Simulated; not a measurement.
All numbers below come from an electronic-structure code, DFT PBE, scalar-relativistic, plane waves, PAW. All cells share a 420 eV cutoff and Γ-centred k meshes spaced at most about 0.3 Å⁻¹ (about 0.25 or finer for metals, 2π included). No spin polarisation.

These are static total energies at zero pressure.

Two forms of ZrIn2Te2 were relaxed alike.

A.

```xyz
5
Lattice="3.8450 0.0000 0.0000 -1.9225 3.3299 0.0000 0.0000 0.0000 12.0208" Properties=species:S:1:pos:R:3 pbc="T T T"
Zr    0.0000    0.0000    6.0104
In    0.0000    2.2199   10.4720
In    0.0000    2.2199    1.5488
Te    1.9225    1.1100    7.9029
Te    1.9225    1.1100    4.1178
```

B.

```xyz
5
Lattice="3.8832 0.0000 0.0000 -1.9416 3.3629 0.0000 0.0000 0.0000 11.9800" Properties=species:S:1:pos:R:3 pbc="T T T"
Zr    0.0000    0.0000    5.9900
In    0.0000    0.0000    1.5729
In    0.0000    0.0000   10.4071
Te    0.0000    2.2419    4.1241
Te    1.9416    1.1210    7.8559
```

Question: Which is lower in energy, and by how much?

Answer: B is lower, by 13 meV/atom. A has space group P-6m2 (No. 187), 30.8 Å³/atom and no gap on its mesh; B has space group P-3m1 (No. 164), 31.3 Å³/atom and no gap. Counting Te atoms around In and Zr (those within 1.25 times the shortest such distance or 1.15 times the sum of covalent radii, 1.27 where that leaves under three; the shortest distance is added where it exceeds 1.18 times the sum of covalent radii), A and B both have Zr 6, In 3 from 3.4 Å. Both come from invented guesses. The lowest form computed isn't among them: it has space group R-3m (No. 166), 29.9 Å³/atom and lies 33 meV/atom below the best shown.

For metals, differences of a few meV/atom aren't resolved. Spin–orbit coupling, which can matter for Te, is left out. Cells relaxed within their symmetry can be saddle points. Some structure types and database cells were kept out of the candidates from the start, so a known form may be missing.
